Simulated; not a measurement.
An input for a plane-wave PAW code:

```yaml
crystal:
  lattice:
    - [4.2063766515, 0.0, 0.0]
    - [0.0, 4.2063766515, 0.0]
    - [0.0, 0.0, 4.2063766515]
  atoms:
    - { symbol: Ba, position: [0.0, 0.0, 0.0] }
    - { symbol: Hg, position: [0.5, 0.5, 0.5] }
basis:
  ecutwfc: 420
  ecutrho_ratio: 4
kpoints:
  mp_grid: { grid: [8, 8, 8] }
hamiltonian:
  xc: pbesol
scf:
  occupations: { method: gaussian, width: 0.05 }
output:
  forces: true
  stress: true
  eigenvalues: true
  populations: true
```

Launched as:
```sh
dft run input.yaml --threads 2 --pin off --max-ram 2662MiB --backend cpu --events-out ev --progress --plain --runs-dir out
```

The start was a prototype's sites filled with these elements, not a measured cell.

The output:

```
Pseudopotentials: kind: paw
Pseudopotential: Ba, paw, valence charge 10, recommended cutoff 420 eV (normal), Ba.paw
Pseudopotential: Hg, paw, valence charge 20, recommended cutoff 420 eV (normal), Hg.paw
Crystal: 2 atoms, lattice volume = 74.426 Å³
Basis set: ecut = 420 eV, 1419 PW (Γ), exchange–correlation on 60×60×60 points (8 copies of the dense FFT grid, shifted against one another)
Bands: 19, of which v1, the nominal top of the filled ones, is band 15 counted from 1 (14 counted from 0)
Symmetry: 48 space group operations
Space group: Pm-3m (ITA 221), of the structure as read, at distance tolerance 4.2e-5 Å
k-points: 35 of 512
Initial density: superposition of atomic densities (neutral atoms: chi_scale 0, normalization atom), corrected by the library's trained network
Initial wavefunctions: pseudopotential atomic-orbital guess
Functional: x = pbesol(κ = 0.804, μ = 0.12346), c = pbesol(β = 0.046)
```

SCF trace (energy estimate counted from the last row):
| iteration | ΔE (eV) | density residual (eV) |
| --- | --- | --- |
| 1 | -8.1e-04 | 2.45e-3 |
| 2 | -2.2e-04 | 8.54e-4 |
| 3 | -1.1e-05 | 2.19e-5 |
| 4 | 0.000 | 1.05e-6 |
| 5 | 0.000 | 1.40e-7 |
| 6 | 0.000 | 1.38e-8 |

```
SCF 1 converged in 6 iterations: F = -19531.714025 eV  dr2 = 1.38e-8
SCF converged after 6 iterations
Free energy (F): -19531.714025 eV
E sigma→0 (E₀):  -19531.713150 eV
Entropy (-TS):   -0.001751 eV (-0.876 meV/atom)
Fermi energy:    9.725418 eV
--- Forces (eV/Å), atoms counted from 1 ---
  atom   1  Ba     0.00000000     0.00000000     0.00000000
  atom   2  Hg     0.00000000     0.00000000     0.00000000
--- Stress (GPa, compression-positive) ---
       -1.925072       0.000000       0.000000
        0.000000      -1.925072       0.000000
        0.000000       0.000000      -1.925072
  P = ⅓ Tr σ = -1.9251 GPa (-19.251 kbar)
--- Löwdin populations: 2 sites ---
  site symbol       q [e]
     0     Ba      9.1911
     1     Hg     19.7274
```

In short (PBEsol): pressure -1.9 GPa, gap on the mesh zero (metallic).

Cost: 1.7 s on 2 threads of Arm Neoverse V2 (shared host), peak memory 0.36 GiB.

Scalar-relativistic only: spin–orbit splittings of the heavy atoms' levels are missing.
